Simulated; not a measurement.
Computed with DFT PBE, scalar-relativistic, plane waves, PAW. Settings: cutoff 420 eV, Γ-centred meshes spaced at most about 0.3 Å⁻¹, and about 0.25 Å⁻¹ or finer for metals (2π included), Gaussian smearing. No spin polarisation in the final relaxations.

All energies are static (0 K, no zero-point motion).

Two forms of MgCd5Te6 were relaxed alike.

A.

```
CELL_PARAMETERS angstrom
4.67367 0.00000 0.00000
0.00000 4.67367 0.00000
0.00000 0.00000 19.74225
ATOMIC_POSITIONS crystal
Mg 0.50000 0.50000 0.00000
Cd 0.00000 0.00000 0.83556
Cd 0.00000 0.00000 0.16444
Cd 0.50000 0.50000 0.33220
Cd 0.00000 0.00000 0.50000
Cd 0.50000 0.50000 0.66780
Te 0.50000 0.00000 0.08019
Te 0.00000 0.50000 0.24833
Te 0.50000 0.00000 0.41610
Te 0.00000 0.50000 0.58390
Te 0.50000 0.00000 0.75167
Te 0.00000 0.50000 0.91981
```

B.

```
CELL_PARAMETERS angstrom
4.32466 0.00000 0.00000
-2.16233 3.74527 0.00000
0.00000 0.00000 21.25678
ATOMIC_POSITIONS crystal
Mg 0.00000 0.00000 0.50000
Cd 0.00000 0.00000 0.00000
Cd 0.00000 0.00000 0.33654
Cd 0.00000 0.00000 0.66346
Cd 0.00000 0.00000 0.83150
Cd 0.00000 0.00000 0.16850
Te 0.33333 0.66667 0.91583
Te 0.33333 0.66667 0.25256
Te 0.33333 0.66667 0.57904
Te 0.66667 0.33333 0.08417
Te 0.66667 0.33333 0.42096
Te 0.66667 0.33333 0.74744
```

Task: Which would you expect to be lower, and how large is the difference?

Result: A is lower, by 180 meV/atom. A has Mg and Cd ordered on zinc blende sites, space group P-4m2 (No. 115), 35.9 Å³/atom and a gap of 0.82 eV on its mesh; B has Mg and Cd ordered on nickel arsenide sites, space group P-3m1 (No. 164), 28.7 Å³/atom and no gap. Counting Te atoms around Cd and Mg (those within 1.25 times the shortest such distance or 1.15 times the sum of covalent radii), A has Mg 4, Cd 4 and B has Mg 6, Cd 6. The lower one is the more open, so pressure narrows the difference. Both come from invented guesses.

Spin–orbit coupling, which can matter for Te, is left out. Kohn–Sham gaps at this level usually fall short of measured ones. The missing spin–orbit coupling can work the other way here. Cells relaxed within their symmetry can be saddle points.

Cost: of two of the runs behind this (PBE cell relaxation; inputs of 12 atoms), the shorter needed 3.7 min of wall time and the longer 4.6 min, on one thread of Intel Xeon 6975P-C (Granite Rapids). Launch command: `dft run input.yaml --threads 1 --pin off --max-ram 2560MiB --backend cpu --events-out ev --progress --plain --runs-dir out`. The hosts were shared with other jobs. The program was a development build.
